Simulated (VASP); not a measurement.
# Ag (an interface model) in VASP: notebook

One crystal, Ag (an interface model), is run at these levels: PBE; tasks: relaxation of cell and atoms, single point.

All numbers are computed with VASP 6.6.1; they aren't measurements. Logs are shortened: lines on timing, memory, paths and dates and some standing lists are left out, and cuts for length are marked.

**1. The crystal as given**

The cell holds a interface, 6 atoms: a = 2.931 Å, b = 2.931 Å, c = 14.358 Å, α = 90.00°, β = 90.00°, γ = 120.00°.

The cell was built by a generator and needn't be a form met in nature.

**2. Relaxation of cell and atoms, PBE**

Input file INCAR:

```
SYSTEM = Ag
ALGO = Normal ; EDIFF = 1E-7
EDIFFG = -0.01 ; ENCUT = 520
GGA = PE ; IBRION = 2
ISIF = 3 ; ISMEAR = 1
KPAR = 2 ; LASPH = .TRUE.
LATTICE_CONSTRAINTS = .FALSE. .FALSE. .TRUE. ; LCHARG = .FALSE.
LREAL = .FALSE. ; LWAVE = .FALSE.
NELM = 120 ; NSW = 90
PREC = Accurate ; SIGMA = 0.1
```

Input file KPOINTS:

```
k-points
0
G
  18 18 6
  0 0 0
```

Input file POSCAR:

```
Ag
1.0
    2.9307737300      0.0000000000      0.0000000000
   -1.4653869200      2.5381245400      0.0000000000
    0.0000000000      0.0000000000     14.3577979200
Ag
6
Direct
    0.0000000000      0.0000000000      0.0000000000
    0.3333330000      0.6666670000      0.1666666900
    0.6666670000      0.3333330000      0.3333333800
    0.0000000000      0.0000000000      0.5000000700
    0.6666670000      0.3333330000      0.6666667600
    0.3333330000      0.6666670000      0.8333334500
```

Potentials or basis: VASP PAW PBE potentials, release 64 (Ag).

Started as:

```
> cat potpaw_PBE.64/Ag/POTCAR > POTCAR
> mpirun -np 2 vasp_std > vasp.out
```

OUTCAR:

```text
SYSTEM = Ag
   EDIFF = 1E-7
   EDIFFG = -0.01
   ENCUT = 520
   GGA = PE
   IBRION = 2
   ISIF = 3
   ISMEAR = 1
   LASPH = .TRUE.
   LREAL = .FALSE.
   NELM = 120
   NSW = 90
   PREC = Accurate

 ion  position               nearest neighbor table
   1  0.000  0.000  0.000-   6 2.93   6 2.93   6 2.93   2 2.93   2 2.93   2 2.93
   2  0.333  0.667  0.167-   3 2.93   1 2.93   3 2.93   1 2.93   1 2.93   3 2.93
   3  0.667  0.333  0.333-   2 2.93   4 2.93   2 2.93   4 2.93   4 2.93   2 2.93
   4  0.000  0.000  0.500-   3 2.93   5 2.93   3 2.93   5 2.93   3 2.93   5 2.93
   5  0.667  0.333  0.667-   6 2.93   4 2.93   6 2.93   4 2.93   4 2.93   6 2.93
   6  0.333  0.667  0.833-   1 2.93   1 2.93   1 2.93   5 2.93   5 2.93   5 2.93

  LATTYP: Found a hexagonal cell.
 ALAT       =     2.9307737300
 C/A-ratio  =     4.8989786462

  Lattice vectors:

 A1 = (   2.9307737300,   0.0000000000,   0.0000000000)
 A2 = (  -1.4653869200,   2.5381245400,   0.0000000000)
 A3 = (   0.0000000000,   0.0000000000,  14.3577979200)

Analysis of symmetry for initial positions (statically):
=====================================================================
 Subroutine PRICEL returns:
 Original cell was already a primitive cell.

 Routine SETGRP: Setting up the symmetry group for a
 hexagonal supercell.

 Subroutine GETGRP returns: Found 24 space group operations
 (whereof 12 operations were pure point group operations)
 out of a pool of 24 trial point group operations.

The static configuration has the point symmetry D_3h.
 The point group associated with its full space group is D_6h.

Analysis of symmetry for dynamics (positions and initial velocities):
=====================================================================
 Subroutine PRICEL returns:
 Original cell was already a primitive cell.

 Routine SETGRP: Setting up the symmetry group for a
 hexagonal supercell.

 Subroutine GETGRP returns: Found 24 space group operations
 (whereof 12 operations were pure point group operations)
 out of a pool of 24 trial point group operations.

The dynamic configuration has the point symmetry D_3h.
 The point group associated with its full space group is D_6h.

 Subroutine INISYM returns: Found 24 space group operations
 (whereof 12 operations are pure point group operations),
 and found     1 'primitive' translations

----------------------------------------------------------------------------------------

                                     Primitive cell

  volume of cell :     106.8029

  direct lattice vectors                    reciprocal lattice vectors
     2.930773730  0.000000000  0.000000000     0.341206825  0.196995857  0.000000000
    -1.465386920  2.538124540  0.000000000     0.000000000  0.393991699  0.000000000
     0.000000000  0.000000000 14.357797920     0.000000000  0.000000000  0.069648563

  length of vectors
     2.930773730  2.930773790 14.357797920     0.393991707  0.393991699  0.069648563

  position of ions in fractional coordinates (direct lattice)
     0.000000000  0.000000000  0.000000000
     0.333333000  0.666667000  0.166666690
     0.666667000  0.333333000  0.333333380
     0.000000000  0.000000000  0.500000070
     0.666667000  0.333333000  0.666666760
     0.333333000  0.666667000  0.833333450

  ion indices of the primitive-cell ions
   primitive index   ion index
                 1           1
                 2           2
                 3           3
                 4           4
                 5           5
                 6           6

----------------------------------------------------------------------------------------

[... 83 lines left out ...]
   EFERMI =   0.00;   METHOD = LEGACY
   ISMEAR =     1;   SIGMA  =   0.10  broadening in eV -4-tet -1-fermi 0-gaus
   EFERMI_NEDOS =   21; number of points for ismear=-14 and -15
   IALGO  =     38    algorithm
   IMIX   =      4    mixing-type and parameters
     AMIX     =   0.40;   BMIX     =  1.00
     AMIX_MAG =   1.60;   BMIX_MAG =  1.00
  volume/ion in A,a.u.               =      17.80       120.12
  Fermi-wavevector in a.u.,A,eV,Ry     =   1.394425  2.635081 26.455451  1.944421
  Thomas-Fermi vector in A             =   2.517975
   LORBIT       =      0    0 simple, 1 ext, 2 COOP (PROOUT), +10 PAW based schemes
   GGA     = PE    functional components
   LHFCALC =     F    Hartree Fock is set to
   AEXX    =    0.0000 exact exchange contribution
   IVDW    =     0    specifies the selected vdW correction
   LEPSILON=     F    determine dielectric tensor
   LRPA    =     F    only Hartree local field effects (RPA)
 conjugate gradient relaxation of ions
 non-spin polarized calculation
 Methfessel and Paxton  Order N= 1 SIGMA  =   0.10
  energy-cutoff  :      520.00
  volume of cell :      106.80
 maximum number of plane-waves:      2969
 NGX is ok and might be reduce to    24
   NGX = 11   NGY = 11   NGZ = 53

--------------------------------------- Ionic step        1  -------------------------------------------

 number of electron      66.0000016 magnetization

 Free energy of the ion-electron system (eV)
  ---------------------------------------------------
  ext. energy  EPLUGINS =         0.00000000
  ---------------------------------------------------
  free energy    TOTEN  =       -16.30362413 eV

  energy without entropy =      -16.30296019  energy(sigma->0) =      -16.30340282

------------------------ aborting loop because EDIFF is reached ----------------------------------------

  FORCE on cell =-STRESS in cart. coord.  units (eV):
  Direction    XX          YY          ZZ          XY          YZ          ZX
  --------------------------------------------------------------------------------------
  -------------------------------------------------------------------------------------
  Total        0.0987943      0.0987943      0.1177374     -0.0000000      0.0000000      0.0000000
  in kB        1.4820384      1.4820384      1.7662081     -0.0000000      0.0000000      0.0000000
  external PRESSURE =       1.5767616 kB  Pullay stress =       0.0000000 kB

 VOLUME and BASIS-vectors are now :
 -----------------------------------------------------------------------------
  energy-cutoff  :      520.00
  volume of cell :      106.80
      direct lattice vectors                 reciprocal lattice vectors
     2.930773730  0.000000000  0.000000000     0.341206825  0.196995857  0.000000000
    -1.465386920  2.538124540  0.000000000     0.000000000  0.393991699  0.000000000
     0.000000000  0.000000000 14.357797920     0.000000000  0.000000000  0.069648563

 POSITION                                       TOTAL-FORCE (eV/Angst)
 -----------------------------------------------------------------------------------
      0.00000      0.00000      0.00000         0.000000      0.000000     -0.000000
     -0.00000      1.69208      2.39297         0.000000     -0.000000      0.011587
      1.46539      0.84604      4.78593        -0.000000      0.000000     -0.011587
      0.00000      0.00000      7.17890         0.000000      0.000000     -0.000000
      1.46539      0.84604      9.57187        -0.000000      0.000000      0.011587
     -0.00000      1.69208     11.96483         0.000000     -0.000000     -0.011587
 -----------------------------------------------------------------------------------
    total drift:                               -0.000000     -0.000000     -0.001385

  FREE ENERGIE OF THE ION-ELECTRON SYSTEM (eV)
  ---------------------------------------------------
  free  energy   TOTEN  =       -16.3036241292 eV

  energy  without entropy=      -16.3029601869  energy(sigma->0) =      -16.30340282

--------------------------------------- Ionic step        2  -------------------------------------------

 number of electron      66.0000014 magnetization

 Free energy of the ion-electron system (eV)
  ---------------------------------------------------
  ext. energy  EPLUGINS =         0.00000000
  ---------------------------------------------------
  free energy    TOTEN  =       -16.30370838 eV

  energy without entropy =      -16.30307956  energy(sigma->0) =      -16.30349877

 E-fermi :   7.8176     XC(G=0): -11.9484

 val. band max:        7.7949210181   @ k =   0.0556   0.0000   0.0000
 cond. band min:       7.8201797085   @ k =   0.1667   0.0000   0.5000
 fundamental gap:      0.0252586905
 Fermi energy:         7.8175847442

 k-point     1 :       0.0000    0.0000    0.0000
  band No.  band energies     occupation
      1       0.3835      2.00000
      2       1.1454      2.00000
      3       1.1548      2.00000
      4       1.7048      2.00000
      5       1.8152      2.00000
      6       1.8214      2.00000
[... 997 lines left out ...]
     38      12.0722      0.00000
     39      13.9038      0.00000

 [... further k-points ...]

------------------------ aborting loop because EDIFF is reached ----------------------------------------

  FORCE on cell =-STRESS in cart. coord.  units (eV):
  Direction    XX          YY          ZZ          XY          YZ          ZX
  --------------------------------------------------------------------------------------
  -------------------------------------------------------------------------------------
  Total        0.0625253      0.0625253      0.0242897     -0.0000000     -0.0000000      0.0000000
  in kB        0.9370711      0.9370711      0.3640320     -0.0000000     -0.0000000      0.0000000
  external PRESSURE =       0.7460581 kB  Pullay stress =       0.0000000 kB

 VOLUME and BASIS-vectors are now :
 -----------------------------------------------------------------------------
  energy-cutoff  :      520.00
  volume of cell :      106.90
      direct lattice vectors                 reciprocal lattice vectors
     2.930773730  0.000000000  0.000000000     0.341206825  0.196995857  0.000000000
    -1.465386920  2.538124540  0.000000000     0.000000000  0.393991699  0.000000000
     0.000000000  0.000000000 14.371389881     0.000000000  0.000000000  0.069582692

 POSITION                                       TOTAL-FORCE (eV/Angst)
 -----------------------------------------------------------------------------------
      0.00000      0.00000     14.37139         0.000000      0.000000      0.000000
     -0.00000      1.69208      2.39579        -0.000000      0.000000      0.007164
      1.46539      0.84604      4.78990         0.000000     -0.000000     -0.007164
      0.00000      0.00000      7.18570         0.000000      0.000000      0.000000
      1.46539      0.84604      9.58149         0.000000     -0.000000      0.007164
     -0.00000      1.69208     11.97560        -0.000000      0.000000     -0.007164
 -----------------------------------------------------------------------------------
    total drift:                               -0.000000     -0.000000     -0.001388

  FREE ENERGIE OF THE ION-ELECTRON SYSTEM (eV)
  ---------------------------------------------------
  free  energy   TOTEN  =       -16.3037083767 eV

  energy  without entropy=      -16.3030795609  energy(sigma->0) =      -16.30349877

 reached required accuracy - stopping structural energy minimisation
```

Run time: 3.3 min. Hardware: 2 MPI ranks of Intel Xeon 6975P-C (Granite Rapids), shared host; peak memory 0.54 GiB.

Results:

```
Free energy                            : -16.3037 eV
Relaxed volume                         : 17.82 Å³/atom
Relaxed cell                           : a = 2.931 Å, b = 2.931 Å, c = 14.371 Å, α = 90.00°, β = 90.00°, γ = 120.00°
Space group after relaxing (to 0.05 Å) : P6_3/mmc (No. 194)
Energy gained by relaxing              : 0.0 meV/atom
Ionic steps                            : 2
Pressure after relaxing                : 0.1 GPa
Largest force after relaxing           : 0.007 eV/Å
Band gap on the k mesh                 : none (metal or under the smearing width)
```

Forces in eV/Å, atoms in the order of the input:
```
Ag   0.000  0.000  0.000
Ag   0.000  0.000  0.007
Ag   0.000  0.000 -0.007
Ag   0.000  0.000  0.000
Ag   0.000  0.000  0.007
Ag   0.000  0.000 -0.007
```

Final structure:
```cif
data_structure
_symmetry_space_group_name_H-M 'P 1'
_symmetry_Int_Tables_number 1
_cell_length_a 2.9308
_cell_length_b 2.9308
_cell_length_c 14.3714
_cell_angle_alpha 90.000
_cell_angle_beta 90.000
_cell_angle_gamma 120.000
_cell_volume 106.90
loop_
_atom_site_label
_atom_site_type_symbol
_atom_site_fract_x
_atom_site_fract_y
_atom_site_fract_z
_atom_site_occupancy
Ag1 Ag 0.00000 0.00000 0.00000 1
Ag2 Ag 0.33333 0.66667 0.16671 1
Ag3 Ag 0.66667 0.33333 0.33329 1
Ag4 Ag 0.00000 0.00000 0.50000 1
Ag5 Ag 0.66667 0.33333 0.66671 1
Ag6 Ag 0.33333 0.66667 0.83329 1
```

**3. Single point, PBE**

Input file INCAR:

```
PREC = Accurate
ENCUT = 520
EDIFF = 1E-7
ISMEAR = 1
SIGMA = 0.1
LREAL = False
LASPH = True
NELM = 80
ALGO = Normal
ISIF = 2
LWAVE = False
LCHARG = False
GGA = PE
NBANDS = 42
KPAR = 2
```

Input file KPOINTS:

```
regular mesh
0
Gamma
  18 18 6
```

Input file POSCAR:

```
Ag                                      
1.0
    2.9307737300      0.0000000000      0.0000000000
   -1.4653869200      2.5381245400      0.0000000000
    0.0000000000      0.0000000000     14.3713898815
  Ag            
     6
Direct
     0.0000000000000000    0.0000000000000000    1.0000000000000000
     0.3333330000000032    0.6666669999999968    0.1667056229582347
     0.6666669999999968    0.3333330000000032    0.3332944470417640
     0.0000000000000000    0.0000000000000000    0.5000000699999987
     0.6666669999999968    0.3333330000000032    0.6667056929582335
     0.3333330000000032    0.6666669999999968    0.8332945170417626
```

Potentials or basis: VASP PAW PBE potentials, release 64 (Ag).

Started as:

```
> cat potpaw_PBE.64/Ag/POTCAR > POTCAR
> mpirun -np 2 vasp_std > vasp.out
```

Run time: 2.4 min. Hardware: 2 MPI ranks of Intel Xeon 6975P-C (Granite Rapids), shared host; peak memory 0.56 GiB.

Results (log left out):

```yaml
Free_energy: -16.3038 eV
Pressure: 0.1 GPa
Largest_force: 0.007 eV/Å
Band_gap_on_the_k_mesh: none (metal or under the smearing width)
```

Forces on the atoms (eV/Å):
```
Ag   0.000  0.000  0.000
Ag   0.000  0.000  0.007
Ag   0.000  0.000 -0.007
Ag   0.000  0.000  0.000
Ag   0.000  0.000  0.007
Ag   0.000  0.000 -0.007
```

Levels at points of the mesh, in eV from the Fermi level:
```
           k point  band 31  band 32  band 33  band 34  band 35  band 36  band 37  band 38
(0.00, 0.00, 0.00)    -3.21    -3.17    -3.16    -2.98    -2.98    -0.27     3.37     7.69
(0.50, 0.00, 0.00)    -0.12     0.43     0.61     1.27     1.27     1.56     3.98     4.02
(0.00, 0.00, 0.50)    -3.05    -3.05    -3.05    -3.05    -1.45    -1.45     4.90     4.90
(0.50, 0.00, 0.50)     0.08     0.08     0.94     0.94     1.48     1.48     3.91     3.91
```
